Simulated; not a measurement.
## What a trial cell of Zr3Mo relaxes into

These are results of DFT r2SCAN, scalar-relativistic, plane waves, PAW, not measurements. Cutoff 500 eV, Γ-centred k mesh, Gaussian smearing, no spin polarisation in the final step.

The start puts Zr3Mo on the BiF3 (D0_3) structure type (Fm-3m, No. 225), with Mo in place of Bi, Zr in place of F, at a guessed volume.

```
CELL_PARAMETERS angstrom
0.00000 3.30956 3.30956
3.30956 0.00000 3.30956
3.30956 3.30956 0.00000
ATOMIC_POSITIONS crystal
Zr 0.50000 0.50000 0.50000
Zr 0.25000 0.25000 0.25000
Zr 0.75000 0.75000 0.75000
Mo 0.00000 0.00000 0.00000
```

Cell and atoms relax at zero pressure; the relaxation can't lower the symmetry of the start. After a coarse first stage the cell is made exact in the group found at 0.06 Å.

The zero of energy is the elements' standard structures at the same level; no fitted shifts are applied.

Question: What does it relax into?

Answer: It keeps Fm-3m (No. 225). The result has the BiF3 (D0_3) structure. Conventional cell: a = 6.890 Å. Zr on Wyckoff site b (1 atom of the primitive cell) is coordinated by 8 Zr at 2.98 Å and 6 Mo at 3.45 Å; Zr on Wyckoff site c (2 atoms of the primitive cell) has 4 Mo at 2.98 Å, 4 Zr at 2.98 Å and 6 Zr at 3.45 Å; Mo is coordinated by 8 Zr at 2.98 Å and 6 Zr at 3.45 Å.

```xyz
4
Lattice="0.0000 3.4451 3.4451 3.4451 0.0000 3.4451 3.4451 3.4451 0.0000" Properties=species:S:1:pos:R:3 pbc="T T T"
Zr    3.4451    3.4451    3.4451
Zr    1.7225    1.7225    1.7225
Zr    5.1676    5.1676    5.1676
Mo    0.0000    0.0000    0.0000
```

Question: What are its volume, energy, density and gap?

Answer: The volume per atom is 20.44 Å³, the density is 7.51 g/cm³ and the energy over the elements is 0.13 eV/atom. The gap on the 12×12×12 mesh is 0 eV (a metal).

The final run used a 12×12×12 mesh on its 4-atom cell and 0.10 eV smearing. For metals, differences of a few meV/atom aren't resolved. A structure relaxed within its symmetry needn't be a true minimum.

Cost: 3 runs of about 2.4 core-minutes in all, on Arm Neoverse V1 (shared hosts).